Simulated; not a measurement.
Theory: DFT PBE, scalar-relativistic, plane waves, PAW. Cutoff 420 eV, Γ-centred meshes of about 0.25 Å⁻¹ or finer for metals and 0.3 Å⁻¹ for insulators (2π included), Gaussian smearing. No spin polarisation.

All energies are static (0 K, no zero-point motion).

Two relaxed structures of W₂Cl₃:

A. Space group P6_3/mmc (No. 194), hexagonal, a = 3.064 Å, c = 24.524 Å. W has 1 Cl at 2.31 Å and 3 Cl at 2.47 Å; Cl on a site of symmetry 3m has 3 W at 2.47 Å and 6 Cl at 3.06 Å; Cl on a site of symmetry -6m2 is surrounded by 2 W at 2.31 Å.

B. Space group P-6m2 (No. 187), hexagonal, a = 6.941 Å, c = 7.363 Å. W on a site of symmetry mm2 has 1 W at 2.43 Å, 4 Cl at 2.44 Å and 2 W at 2.73 Å; around W on a site of symmetry -6m2 lie 3 W at 2.43 Å; around Cl lie 2 W at 2.44 Å.

Question: Which would you expect to be lower, and how large is the difference?

Answer: B is lower, by 57 meV/atom. A has space group P6_3/mmc (No. 194), 19.9 Å³/atom and no gap on its mesh; B has space group P-6m2 (No. 187), 30.7 Å³/atom and no gap. Counting Cl atoms around W (those within 1.25 times the shortest such distance or 1.15 times the sum of covalent radii; the shortest distance is added where it is long for a bond; a slash parts the counts of unlike sites), A has W 4 and B has W 4/12 from 3.8 Å. Both come from trial cells of a structure search, whose lowest cell (P-3m1, 20.0 Å³/atom) lies 235 meV/atom below the lower of the two.

Weakly bound directions are ill-defined at this level, which has no dispersion term (P6_3/mmc, P-6m2), and this can change margins and order among such cells. These runs have no spin–orbit coupling, which can matter for W. Cells relaxed within their symmetry can be saddle points. Some types were kept out of the candidates beforehand, so the set may lack a known form.

Cost: 3 of the runs behind this (PBE cell relaxation; inputs of 5 to 10 atoms) took 83 s to 4.9 min of wall time each, on one thread of Intel Xeon at 2.7 GHz. Launch command: `dft run input.yaml --threads 1 --pin off --max-ram 2560MiB --backend cpu --events-out ev --progress --plain --runs-dir out`. The hosts were shared, so the times are rough. The program was a development build.
